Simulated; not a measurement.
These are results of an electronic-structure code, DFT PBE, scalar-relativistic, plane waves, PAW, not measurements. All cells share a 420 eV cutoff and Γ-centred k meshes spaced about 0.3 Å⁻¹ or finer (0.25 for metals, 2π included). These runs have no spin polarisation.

Temperature and zero-point effects are left out.

Compare these two cells of TiNb2Te4, each relaxed at this level.

A.

```cif
data_structure
_symmetry_space_group_name_H-M 'P-3m1'
_symmetry_Int_Tables_number 164
_cell_length_a 3.6565
_cell_length_b 3.6565
_cell_length_c 15.5337
_cell_angle_alpha 90.000
_cell_angle_beta 90.000
_cell_angle_gamma 120.000
_cell_volume 179.86
loop_
_atom_site_label
_atom_site_type_symbol
_atom_site_symmetry_multiplicity
_atom_site_Wyckoff_symbol
_atom_site_fract_x
_atom_site_fract_y
_atom_site_fract_z
_atom_site_occupancy
Ti1 Ti 1 a 0.00000 0.00000 0.00000 1
Nb1 Nb 2 c 0.00000 0.00000 0.76268 1
Te1 Te 2 d 0.66667 0.33333 0.64319 1
Te2 Te 2 d 0.33333 0.66667 0.11684 1
```

B.

```cif
data_structure
_symmetry_space_group_name_H-M 'P3m1'
_symmetry_Int_Tables_number 156
_cell_length_a 3.6336
_cell_length_b 3.6336
_cell_length_c 16.2726
_cell_angle_alpha 90.000
_cell_angle_beta 90.000
_cell_angle_gamma 120.000
_cell_volume 186.06
loop_
_atom_site_label
_atom_site_type_symbol
_atom_site_symmetry_multiplicity
_atom_site_Wyckoff_symbol
_atom_site_fract_x
_atom_site_fract_y
_atom_site_fract_z
_atom_site_occupancy
Ti1 Ti 1 b 0.33333 0.66667 0.99478 1
Nb1 Nb 1 a 0.00000 0.00000 0.23495 1
Nb2 Nb 1 b 0.33333 0.66667 0.76884 1
Te1 Te 1 c 0.66667 0.33333 0.11371 1
Te2 Te 1 c 0.66667 0.33333 0.88479 1
Te3 Te 1 c 0.66667 0.33333 0.65436 1
Te4 Te 1 c 0.66667 0.33333 0.34879 1
```

Problem. Which form is favoured at zero pressure, and by what margin per atom?

Solution. A is lower, by 69 meV/atom. A has space group P-3m1 (No. 164), 25.7 Å³/atom and no gap on its mesh; B has space group P3m1 (No. 156), 26.6 Å³/atom and no gap. In A, around Ti lie 6 Te at 2.78 Å; Nb has 6 Te at 2.81–2.82 Å; around Te on its first site lie 3 Nb at 2.81 Å; 1 more site not described. In B, Ti has 6 Te at 2.76–2.85 Å; around Nb on its first site lie 6 Te at 2.80–2.88 Å; Te on its first site is surrounded by 3 Ti at 2.85 Å and 3 Nb at 2.88 Å; 4 more sites not described. Both come from trial cells of a structure search.

No dispersion correction is applied, so the spacing and binding between layers, chains or molecules are poorly described (P-3m1, P3m1), and this can change margins and order among such cells. These runs have no spin–orbit coupling, which can matter for Te. The zero gap of P3m1 may come from the functional, which often closes small gaps, or the cell may be a true semimetal. Trial moments fell under 0.15 μB along the way in P-3m1 and P3m1; another start might hold them. Cells relaxed within their symmetry can be saddle points.

Wall time of the runs with 7 atoms in the input, where recorded: PBE single point (2 runs), 40 to 52 s each; PBE cell relaxation (2 runs), 7.3 to 13 min each. They ran on one thread of Intel Xeon at 2.5 GHz (Skylake/Cascade Lake). Launch command: `dft run input.yaml --threads 1 --pin off --max-ram 2560MiB --backend cpu --events-out ev --progress --plain --runs-dir out`. This isn't a like-for-like benchmark. The hosts were shared, so the times are rough. The program was a development build.
